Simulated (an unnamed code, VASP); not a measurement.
# Two plane-wave programs on MgTe

The input INCAR:

```
ALGO = Fast
EDIFF = 1E-7
ENCUT = 520
GGA = PE
ISIF = 2
ISMEAR = -1
LASPH = T
LCHARG = F
LREAL = F
LWAVE = F
NBANDS = 16
NELM = 100
PREC = Accurate
SIGMA = 0.02
```

Contents of KPOINTS:

```
k-points
0
Gamma
  6 6 4
```

The input POSCAR:

```
MgTe
1.0
    4.8174617715      0.0000000000      0.0000000000
   -2.4087308857      4.2154635504      0.0000000000
    0.0000000000      0.0000000000      6.2026543550
Mg Te
2 2
Direct
    0.3333614239      0.6667228478      0.2500000000
    0.6666385761      0.3332771522      0.7500000000
    0.6651336120      0.3302672240      0.2500000000
    0.3348663880      0.6697327760      0.7500000000
```

Input for the unnamed code:

```yaml
crystal:
  lattice:
    - [4.8174617715, 0.0, 0.0]
    - [-2.4087308857, 4.2154635504, 0.0]
    - [0.0, 0.0, 6.202654355]
  atoms:
    - { symbol: Mg, position: [0.3333614239, 0.6667228478, 0.25] }
    - { symbol: Mg, position: [0.6666385761, 0.3332771522, 0.75] }
    - { symbol: Te, position: [0.665133612, 0.330267224, 0.25] }
    - { symbol: Te, position: [0.334866388, 0.669732776, 0.75] }
kpoints:
  mp_grid: { grid: [6, 6, 4] }
  band_path:
    path:
      - [0.0, 0.0, 0.0]
      - [0.5, 0.0, 0.0]
      - [0.3333333333, 0.3333333333, 0.0]
      - [0.0, 0.0, 0.5]
      - [0.5, 0.0, 0.5]
      - [0.3333333333, 0.3333333333, 0.5]
    npoints: 1
hamiltonian:
  xc: pbe
scf:
  occupations: { method: fermi_dirac, width: 0.02 }
  n_extra_bands: 5
output:
  forces: true
  stress: true
  eigenvalues: true
  write_density: true
  write_potential: true
  elf: true
  volumetric_format: npy
```

Change from the starting cell: uniaxial_x strain -1.0%.

Alike in both runs: task single point; functional PBE; k mesh 6 × 6 × 4; occupations fermi-dirac, width 0.02 eV; no spin polarisation.

```csv
,VASP,unnamed code
version,VASP 6.6.1,unnamed code
potentials or method,"VASP PAW PBE potentials, release 64 (Mg, Te)","plane waves, PAW"
plane-wave cutoff (eV),520,420
valence electrons in the cell,16,52
```

```tsv
	VASP	unnamed code	unnamed code less VASP
pressure (GPa)	1.1	1.1	+0.02
largest component of the traceless stress (GPa)	0.36	0.36	-0.002
```

With one functional, cell and mesh, what is left measures potentials, basis and numerics. The two sets of potentials don't hold the same shells in valence.

Caveats: spin-orbit coupling is left out, which moves the levels of the heavy elements. A k mesh can miss the band edges.

Cost of the runs:

- unnamed code: 19 s of wall time on 4 threads of an Intel Xeon at 2.5 GHz (Skylake/Cascade Lake), started by `dft run input.yaml --threads 4 --pin off --max-ram 3686MiB --backend cpu --events-out ev --progress --plain --runs-dir out`.

Each run was timed once on a shared host, so it is rough. A run may also have computed things that aren't shown. The unnamed code was a development build. These times show the scale of the cost.
